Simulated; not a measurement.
**BaPtSb-type PaRhSi**

Computed with an electronic-structure code (plane waves, PAW, 420 eV cutoff): PBEsol, scalar-relativistic, collinear spin, Γ-centred 8×8×10 mesh, 0.05 eV Gaussian smearing. The datasets are the program's generated set soft_2.

```
CELL_PARAMETERS angstrom
4.27281 0.00000 0.00000
-2.13641 3.70037 0.00000
0.00000 0.00000 3.39818
ATOMIC_POSITIONS crystal
Pa 0.00000 0.00000 0.00000
Rh 0.66667 0.33333 0.50000
Si 0.33333 0.66667 0.50000
```

The structure was built from a prototype; whether the compound forms in it isn't claimed.

Magnetic state: non-magnetic, site spin moments none.

The cell has space group P-6m2 (read at 0.01 Å). In it the stress is 0.02, 0.02, 0.05, 0.00, 0.00, 0.00 GPa and the largest force component 0.000 eV/Å. Each change below starts from this cell, without further relaxation. Stress is in GPa, positive in compression, in the order xx, yy, zz, yz, xz, xy; energies are counted from the cell above and are free energies with the smearing's entropy, which match forces and stress in a metal.

Question: One atom was moved along a Cartesian axis, and these forces appeared. Which atom, and about how far?
```tsv
atom	Fx (eV/Å)	Fy	Fz
Pa1	-0.841	0.067	0.000
Rh2	0.202	0.015	0.000
Si3	0.639	-0.082	0.000
```

Answer: Atom 1 (Pa) is moved by 0.12 Å along x; the energy changes by 50.2 meV per cell.

Question: What stress follows from an engineering strain of 1 % in xz, atoms carried along?

Answer: 0.02, 0.03, 0.08, 0.00, -0.62, 0.00 GPa; the energy changes by 1.1 meV per cell.
The change of the stress over the strain gives a clamped-atom stiffness of about 62 GPa for this component.
In a harmonic crystal the energy would rise by V(½Cε² − σ₀ε), with σ₀ the stress of the unstrained cell, = 1.0 meV, which matches.

Spin–orbit coupling, which matters for such heavy elements, is left out. The starting moments died out; a magnetic state reached from other starts isn't excluded.

Run times: 3 timed runs behind this (inputs of 3 atoms) took 11 to 17 s of wall time each, on 4 threads (processor not recorded). The program was a development build.
